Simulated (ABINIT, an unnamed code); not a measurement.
# SnSe (P6_3mc): zone-centre phonons

Wanted: the vibrations of SnSe (P6_3mc) at Γ, by two programs.

Calculated with ABINIT 10.8.3; DFT LDA, scalar-relativistic, plane waves, HGH norm-conserving pseudopotentials.

The structure was built from a prototype and need not be the compound's stable phase.

## 1. Starting point

It takes space group P6_3/mmc (No. 194, hexagonal). The conventional cell has a = 4.972 Å, b = 4.972 Å, c = 5.932 Å, α = 90.00°, β = 90.00°, γ = 120.00°. Nearest to Sn lie 5 Se at 2.87 to 2.97 Å. Nearest to Se lie 5 Sn at 2.87 to 2.97 Å. Farther neighbours and most contacts between anions are not listed. That group holds within 0.01 Å; judged at 0.001 Å it is P6_3mc (No. 186).

Structure file:

```xyz
4
Lattice="4.9724 0.0000 0.0000 -2.4862 4.3062 0.0000 0.0000 0.0000 5.9317" Properties=species:S:1:pos:R:3 pbc="T T T"
Sn    0.0000    2.8708   -0.3698
Sn    2.4862    1.4354    2.5960
Se    0.0000    2.8708    2.5942
Se    2.4862    1.4354    5.5601
```

## 2. Relaxing the cell and atoms

The harmonic expansion needs vanishing forces, and a free crystal bears no stress, so cell and atoms are brought to rest. Stress is more sensitive to the basis than forces are: the last 3 Ha under the cutoff are smoothed with ecutsm, and the cutoff is raised above that of the later runs.

The starting cell comes from a relaxation made beforehand in the unnamed code (LDA, PseudoDojo NC).

File relax.abi:

```
# relaxation
ionmov 2
optcell 2
dilatmx 1.08
ntime 40
tolmxf 1.0d-05
tolvrs 1.0d-14
prtwf 0
prtden 0
chksymtnons 0

# basis, mesh and filling
ecut 26.0
ecutsm 3.0
ixc 7
ngkpt 9 9 6
nshiftk 1
shiftk 0.0 0.0 0.0
istwfk *1
occopt 7
tsmear 0.001
nband 17
nstep 100
diemac 9.0
prtebands 0
prtgsr 0

# cell and atoms
acell 3*1.0 Angstrom
rprim 
    4.97238723 0.0 0.0
    -2.486193615 4.306213659 0.0
    0.0 0.0 5.931716286
ntypat 2
znucl 50 34
natom 4
typat 1 1 2 2
xred 
    1/3 2/3 -0.0623507372
    2/3 1/3 0.4376492628
    1/3 2/3 0.4373507372
    2/3 1/3 0.9373507372
pp_dirpath "./pseudo"
pseudos "Sn.hgh, Se.hgh"
```

The run is started by

```
OMP_NUM_THREADS=1 mpirun -n 4 abinit relax.abi > relax.log
```

Numbers of over 12 decimals in the logs are rounded to 6 here.

relax.abo, the main output file:

```text
[banners, grids, parts of the stress and lines that vanish by symmetry left out]
- input  file    -> relax.abi
- output file    -> relax.abo
- root for input  files -> relaxi
[...]
Symmetries : space group P6_3 m c (#186); Bravais hP (primitive hexag.)
[...]
mpw =        6904          nfft =      138240          nkpt =          48
[...]
== DATASET  1 ==================================================================
[...]
cutoff_energies: {ecut:  26.0, pawecutdg:  -1.0, }
[...]
Exchange-correlation functional for the present dataset will be:
  LDA: Perdew-Wang 92 LSD fit to Ceperley-Alder data - ixc=7
[...]
ETOT  1  -26.120605025167    -2.612E+01 1.809E-02 2.437E+02
 ETOT  2  -26.164342446409    -4.374E-02 2.931E-03 3.110E+01
 ETOT  3  -26.169554262928    -5.212E-03 1.937E-03 3.601E+00
 ETOT  4  -26.169915326762    -3.611E-04 1.029E-03 2.069E-01
 ETOT  5  -26.169925100326    -9.774E-06 2.610E-04 1.345E-03
[...]
At SCF step   11       vres2   =  6.51E-15 < tolvrs=  1.00E-14 =>converged.
[...]
sigma(1 1)=  3.75492887E-06  sigma(3 2)=  0.00000000E+00
  sigma(2 2)=  3.75492854E-06  sigma(3 1)=  0.00000000E+00
  sigma(3 3)=  4.57949956E-06  sigma(2 1)=  0.00000000E+00
[...]
convergence: {deltae:  5.045E-13, res2:  6.509E-15, residm:  4.646E-05, diffor: null, }
etotal    :  -2.61699252E+01
[...]
ETOT  1  -26.169925991741    -2.617E+01 1.261E-01 3.339E-03
[...]
At SCF step    9       vres2   =  4.65E-16 < tolvrs=  1.00E-14 =>converged.
[...]
sigma(1 1)=  3.25826867E-06  sigma(3 2)=  0.00000000E+00
  sigma(2 2)=  3.25826834E-06  sigma(3 1)=  0.00000000E+00
  sigma(3 3)=  3.94404953E-06  sigma(2 1)=  0.00000000E+00
[...]
convergence: {deltae: -3.482E-13, res2:  4.649E-16, residm:  7.514E-06, diffor: null, }
etotal    :  -2.61699264E+01
[...]
ETOT  1  -26.169912274156    -2.617E+01 1.305E-01 1.358E-01
[...]
At SCF step   10       vres2   =  4.24E-17 < tolvrs=  1.00E-14 =>converged.
[...]
sigma(1 1)=  5.87266413E-08  sigma(3 2)=  0.00000000E+00
  sigma(2 2)=  5.87263142E-08  sigma(3 1)=  0.00000000E+00
  sigma(3 3)= -1.30020596E-07  sigma(2 1)=  0.00000000E+00
[...]
convergence: {deltae: -1.421E-14, res2:  4.237E-17, residm:  2.121E-03, diffor: null, }
etotal    :  -2.61699299E+01
[...]
ETOT  1  -26.169929913618    -2.617E+01 7.680E-04 1.765E-06
[...]
At SCF step    7       vres2   =  1.85E-15 < tolvrs=  1.00E-14 =>converged.
[...]
sigma(1 1)=  6.18061401E-08  sigma(3 2)=  0.00000000E+00
  sigma(2 2)=  6.18058130E-08  sigma(3 1)=  0.00000000E+00
  sigma(3 3)= -1.03771048E-07  sigma(2 1)=  0.00000000E+00
[...]
convergence: {deltae:  2.167E-13, res2:  1.845E-15, residm:  1.447E-04, diffor: null, }
etotal    :  -2.61699299E+01
[...]
ETOT  1  -26.169929914225    -2.617E+01 1.432E-04 2.496E-05
[...]
ETOT  7  -26.169929917129    -4.512E-13 3.614E-06 1.894E-13
 ETOT  8  -26.169929917129     4.654E-13 6.464E-06 4.327E-15
 At SCF step    8       vres2   =  4.33E-15 < tolvrs=  1.00E-14 =>converged.
[...]
sigma(1 1)=  2.95126356E-08  sigma(3 2)=  0.00000000E+00
  sigma(2 2)=  2.95123085E-08  sigma(3 1)=  0.00000000E+00
  sigma(3 3)=  2.81018575E-08  sigma(2 1)=  0.00000000E+00
[...]
convergence: {deltae:  4.654E-13, res2:  4.327E-15, residm:  6.464E-06, diffor: null, }
etotal    :  -2.61699299E+01
[...]
At Broyd/MD step   5, gradients are converged :
[...]
sigma(1 1)=  2.95126356E-08  sigma(3 2)=  0.00000000E+00
  sigma(2 2)=  2.95123085E-08  sigma(3 1)=  0.00000000E+00
  sigma(3 3)=  2.81018575E-08  sigma(2 1)=  0.00000000E+00
[...]
- sigma(1 1)=  8.68291716E-04  sigma(3 2)=  0.00000000E+00
- sigma(2 2)=  8.68282093E-04  sigma(3 1)=  0.00000000E+00
- sigma(3 3)=  8.26785192E-04  sigma(2 1)=  0.00000000E+00
[...]
fcart      9.1776716346E-28  5.2987311883E-28  6.6162093188E-06
           strten      2.9512635574E-08  2.9512308503E-08  2.8101857506E-08
================================================================================

[key lines of the parts left out:]
pressure_GPa:  -8.5445E-04
Total energy (etotal) [Ha]= -2.61699299171288E+01
```

It took 3.4 min on 4 MPI ranks of Arm Neoverse V1, shared host; 14 min of CPU time.

Little changed from the start: no atom moved by 0.005 Å and no cell edge by 0.1 %.

Read from the output:

| Quantity | Value |
| --- | --- |
| volume per atom | 31.67 Å³ |
| pressure | -8.54e-4 GPa |
| gap on the k-mesh | 0.1946 eV |

The volume changes by -0.3 % from the cell with which this run began.

## 3. Self-consistent run for the response

The response is built on these wavefunctions, so the potential is converged far more tightly than an energy would need. Occupations are smeared.

File gs.abi:

```
# ground state
tolvrs 1.0d-16
prtden 1
prtwf 1

# basis, mesh and filling
ecut 20.0
ixc 7
ngkpt 10 10 6
nshiftk 1
shiftk 0.0 0.0 0.0
istwfk *1
occopt 7
tsmear 0.001
nband 17
nstep 100
diemac 9.0
prtebands 0
prtgsr 0

# cell and atoms
acell 3*1.0 Angstrom
rprim 
    4.968184684 0.0 0.0
    -2.484092342 4.302574147 0.0
    0.0 0.0 5.925952986
ntypat 2
znucl 50 34
natom 4
typat 1 1 2 2
xred 
    1/3 2/3 -0.0623402283
    2/3 1/3 0.4376597717
    1/3 2/3 0.4373402283
    2/3 1/3 0.9373402283
pp_dirpath "./pseudo"
pseudos "Sn.hgh, Se.hgh"
```

The run is started by

```
OMP_NUM_THREADS=1 mpirun -n 4 abinit gs.abi > gs.log
```

gs.abo, the main output file:

```text
[banners, grids, parts of the stress and lines that vanish by symmetry left out]
- input  file    -> gs.abi
- output file    -> gs.abo
- root for input  files -> gsi
[...]
Symmetries : space group P6_3 m c (#186); Bravais hP (primitive hexag.)
[...]
mpw =        3682          nfft =       76800          nkpt =          56
[...]
== DATASET  1 ==================================================================
[...]
cutoff_energies: {ecut:  20.0, pawecutdg:  -1.0, }
[...]
Exchange-correlation functional for the present dataset will be:
  LDA: Perdew-Wang 92 LSD fit to Ceperley-Alder data - ixc=7
[...]
ETOT  1  -26.120287701391    -2.612E+01 1.650E-02 1.313E+02
 ETOT  2  -26.160654432705    -4.037E-02 4.878E-03 1.619E+01
 ETOT  3  -26.165444289381    -4.790E-03 1.005E-03 1.976E+00
 ETOT  4  -26.165796579686    -3.523E-04 2.562E-04 1.153E-01
 ETOT  5  -26.165806638764    -1.006E-05 1.763E-04 8.776E-04
[...]
ETOT 11  -26.165806809524     1.386E-13 2.056E-05 3.787E-15
 ETOT 12  -26.165806809524    -6.750E-14 2.901E-05 2.746E-17
 At SCF step   12       vres2   =  2.75E-17 < tolvrs=  1.00E-16 =>converged.
[...]
sigma(1 1)=  2.23491179E-05  sigma(3 2)=  0.00000000E+00
  sigma(2 2)=  2.23491180E-05  sigma(3 1)=  0.00000000E+00
  sigma(3 3)=  2.23368790E-05  sigma(2 1)=  0.00000000E+00
[...]
convergence: {deltae: -6.750E-14, res2:  2.746E-17, residm:  2.901E-05, diffor: null, }
etotal    :  -2.61658068E+01
[...]
sigma(1 1)=  2.23491179E-05  sigma(3 2)=  0.00000000E+00
  sigma(2 2)=  2.23491180E-05  sigma(3 1)=  0.00000000E+00
  sigma(3 3)=  2.23368790E-05  sigma(2 1)=  0.00000000E+00
[...]
- sigma(1 1)=  6.57533751E-01  sigma(3 2)=  0.00000000E+00
- sigma(2 2)=  6.57533752E-01  sigma(3 1)=  0.00000000E+00
- sigma(3 3)=  6.57173668E-01  sigma(2 1)=  0.00000000E+00
[...]
fcart      5.7360447681E-29  3.3117069910E-29  5.7739662896E-06
           strten      2.2349117940E-05  2.2349117973E-05  2.2336878952E-05
================================================================================

[key lines of the parts left out:]
pressure_GPa:  -6.5741E-01
```

It took 35 s on 4 MPI ranks.

This step gave:

* pressure: -0.6574 GPa
* gap on the k-mesh: 0.3442 eV

The cell stands at -0.66 GPa: the relaxation ran with a smoothed and higher cutoff and on another k mesh.

(Part 1 of 3 ends here.)

[Host names and launcher messages were left out of these logs when they were recorded.]

[Logs are printed without paths, hosts, clocks, repeated set-up lines and the standing remarks that a program may print on its own settings, such as how far it seeks lower states.]

[Hosts, paths, dates, database ids (printed as entryN), source tags and the programs' standing remarks are cut or masked in the printed files.]
